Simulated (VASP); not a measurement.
# LiCl: two structures compared in the RPA: rocksalt and zincblende

LiCl, Fm-3m (no. 225), 2 atoms in the cell. PBE, RPA total energies; PAW potentials Cl_GW, Li_sv_GW (PBE set).

## Input

INCAR.step1:
```
SYSTEM = LiCl
ISMEAR = 0 ; SIGMA = 0.05
EDIFF = 1E-7 ; PREC = Accurate
LASPH = .TRUE. ; LREAL = .FALSE.
LCHARG = .FALSE. ; ENCUT = 607
GGA = PE ; IBRION = 2
NSW = 40 ; ISIF = 3
EDIFFG = -0.003 ; LWAVE = .FALSE.
```

INCAR.step3:
```
SYSTEM = LiCl
ISMEAR = 0 ; SIGMA = 0.05
EDIFF = 1E-8 ; PREC = Accurate
LASPH = .TRUE. ; LREAL = .FALSE.
LCHARG = .FALSE. ; ENCUT = 450
GGA = PE ; LWAVE = .TRUE.
ALGO = Normal ; KPAR = 4
```

INCAR.step4:
```
SYSTEM = LiCl
ISMEAR = 0 ; SIGMA = 0.05
EDIFF = 1E-8 ; PREC = Accurate
LASPH = .TRUE. ; LREAL = .FALSE.
LCHARG = .FALSE. ; ENCUT = 450
GGA = PE ; ALGO = Eigenval
NELM = 1 ; LWAVE = .FALSE.
PRECFOCK = Fast ; LHFCALC = .TRUE.
AEXX = 1.0 ; ALDAC = 0.0
AGGAC = 0.0 ; HFRCUT = -1
KPAR = 4
```

INCAR.step5:
```
SYSTEM = LiCl
ISMEAR = 0 ; SIGMA = 0.05
EDIFF = 1E-8 ; PREC = Accurate
LASPH = .TRUE. ; LREAL = .FALSE.
LCHARG = .FALSE. ; ENCUT = 450
GGA = PE ; ALGO = ACFDT
NOMEGA = 12 ; LWAVE = .FALSE.
PRECFOCK = Fast ; ESF_SPLINES = .TRUE.
```

KPOINTS.step1:
```
k-points
0
Gamma
  11 11 11
```

KPOINTS.step2:
```
k-points
0
Gamma
  10 10 10
```

KPOINTS.step3:
```
k-points
0
Gamma
  7 7 7
```

KPOINTS.step5:
```
k-points
0
Gamma
  4 4 4
```

POSCAR.step1:
```
LiCl
1.0
    0.0000000000      2.5647700000      2.5647700000
    2.5647700000      0.0000000000      2.5647700000
    2.5647700000      2.5647700000      0.0000000000
Cl Li
1 1
Direct
    0.0000000000      0.0000000000      0.0000000000
    0.5000000000      0.5000000000      0.5000000000
```

POSCAR.step2:
```
LiCl
1.0
    0.0000000000      2.7291185057      2.7291185057
    2.7291185057      0.0000000000      2.7291185057
    2.7291185057      2.7291185057      0.0000000000
Cl Li
1 1
Direct
    0.0000000000      0.0000000000      0.0000000000
    0.2500000000      0.2500000000      0.2500000000
```

Commands (each step's output is kept before the next begins):
```
cat potpaw_PBE.64/Cl_GW/POTCAR potpaw_PBE.64/Li_sv_GW/POTCAR > POTCAR
cp INCAR.step1 INCAR
cp KPOINTS.step1 KPOINTS
cp POSCAR.step1 POSCAR
mpirun -np 4 vasp_std > vasp.out
cp CONTCAR CONTCAR.first
rm WAVECAR CHG
cp KPOINTS.step2 KPOINTS
cp POSCAR.step2 POSCAR
mpirun -np 4 vasp_std > vasp.out
cp CONTCAR CONTCAR.second
rm WAVECAR CHG
cp CONTCAR.first POSCAR
cp INCAR.step3 INCAR
cp KPOINTS.step3 KPOINTS
mpirun -np 4 vasp_std > vasp.out
cp CONTCAR.first POSCAR
cp INCAR.step4 INCAR
mpirun -np 4 vasp_std > vasp.out
rm WAVECAR CHG
cp CONTCAR.first POSCAR
cp INCAR.step5 INCAR
cp KPOINTS.step5 KPOINTS
mpirun -np 4 vasp_std > vasp.out
rm WAVECAR CHG
cp CONTCAR.second POSCAR
cp INCAR.step3 INCAR
cp KPOINTS.step3 KPOINTS
mpirun -np 4 vasp_std > vasp.out
cp CONTCAR.second POSCAR
cp INCAR.step4 INCAR
mpirun -np 4 vasp_std > vasp.out
rm WAVECAR CHG
cp CONTCAR.second POSCAR
cp INCAR.step5 INCAR
cp KPOINTS.step5 KPOINTS
mpirun -np 4 vasp_std > vasp.out
```

## Result

- RPA energy difference (meV/atom): 5.1

Energy of zincblende less rocksalt, each relaxed in PBE:

| Method | meV/atom |
|---|---|
| PBE | -21.1 |
| Exact exchange, no correlation | -91.1 |
| RPA | 5.1 |

VASP 6.6.1 took 513 s on 4 cores (Intel Xeon 6975P-C (Granite Rapids)), a shared host.
